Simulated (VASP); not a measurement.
The system is SrTe.

```
Sr Te
1.0
     0.00000    3.78815    3.78815
     3.78815    0.00000    3.78815
     3.78815    3.78815    0.00000
Sr Te
1 1
Direct
  0.00000 0.00000 0.00000
  0.25000 0.25000 0.25000
```

The cell was built by a generator and needn't be a form met in nature.

The cell isn't the ideal one: hydrostatic strain +1.7%.

Base run:

| Quantity | Value |
| --- | --- |
| Program | VASP 6.6.1 |
| Functional | PBE |
| Potentials or basis | VASP PAW PBE potentials, release 64 (Sr_sv, Te) |
| Cutoff | 520 eV |
| k mesh | 6 × 6 × 6 |
| Occupations | fermi-dirac, width 0.02 eV |
| Spin | no spin polarisation |

Its results: band gap on the k mesh 2.66 eV, indirect (least direct gap 2.77 eV); pressure -0.8 GPa.

Problem. The run is repeated on the same cell with these changes: functional from PBE to r2SCAN; occupations from fermi-dirac, width 0.02 eV to gaussian, width 0.01 eV. What comes out?

Solution. Band gap on the k mesh 3.11 eV, indirect (least direct gap 3.21 eV); pressure -1.0 GPa.

Caveats: spin-orbit coupling is left out, which moves the levels of the heavy elements; the PAW data sets were made with another functional, which shifts forces and pressure a little (some runs).

A k mesh can miss the band edges.

Wall times with 2 atoms in the input: PBE single point, 22 s; r2SCAN single point, 67 s. They ran on one MPI rank of Intel Xeon Platinum 8488C (Sapphire Rapids). Launch command: `mpirun -np 1 vasp_std > vasp.out`. This isn't a like-for-like benchmark. The hosts were shared, so the times are rough.
